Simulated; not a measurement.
Method: DFT PBE, scalar-relativistic, plane waves, PAW. Settings: cutoff 420 eV, Γ-centred meshes spaced at most about 0.3 Å⁻¹, and about 0.25 Å⁻¹ or finer for metals (2π included), Gaussian smearing. No spin polarisation.

All energies are static (0 K, no zero-point motion).

Two relaxed structures of SiPdPt₃:

A.

Space group Pm-3m (No. 221). a = 4.488 Å, b = 4.488 Å, c = 4.488 Å, α = 90.00°, β = 90.00°, γ = 90.00°
```csv
atom,site,symmetry,x,y,z
Si,1a,m-3m,0.0000,0.0000,0.0000
Pd,1b,m-3m,0.5000,0.5000,0.5000
Pt,3d,4/mm.m,0.0000,0.0000,0.5000
```

B.

Space group Pm-3m (No. 221). a = 4.820 Å, b = 4.820 Å, c = 4.820 Å, α = 90.00°, β = 90.00°, γ = 90.00°
```tsv
atom	site	symmetry	x	y	z
Si	1b	m-3m	0.5000	0.5000	0.5000
Pd	1a	m-3m	0.0000	0.0000	0.0000
Pt	3d	4/mm.m	0.5000	0.0000	0.0000
```

Task: Which placement of the atoms is lower in energy, and by how much?

Result: A is lower, by 1.21 eV/atom. The two share one framework of sites and differ in which element sits where. A has the antiperovskite type, space group Pm-3m (No. 221), 18.1 Å³/atom and no gap on its mesh; B has the antiperovskite type, space group Pm-3m (No. 221), 22.4 Å³/atom and no gap. Counting Pd or Pt atoms around Si (for each partner element, those within 1.25 times its shortest distance or 1.15 times the sum of covalent radii, where it is the nearest in units of that sum or under 1.3; the shortest distance is added where it is long for a bond), A has Si 6 and B has Si 12 from 3.4 Å. The denser one is the lower, and pressure would at first widen the difference. Even the lower one lies +0.28 eV/atom against the reference forms of the elements (uncorrected), so neither is stable at this level. In A, Si has 6 Pt at 2.24 Å; Pd has 12 Pt at 3.17 Å; around Pt lie 2 Si at 2.24 Å, 4 Pd at 3.17 Å and 8 Pt at 3.17 Å. In B, around Si lie 12 Pt at 3.41 Å; around Pd lie 6 Pt at 2.41 Å; around Pt lie 2 Pd at 2.41 Å, 4 Si at 3.41 Å and 8 Pt at 3.41 Å. Both come from invented guesses.

Spin–orbit coupling, which can matter for Pt, is left out.
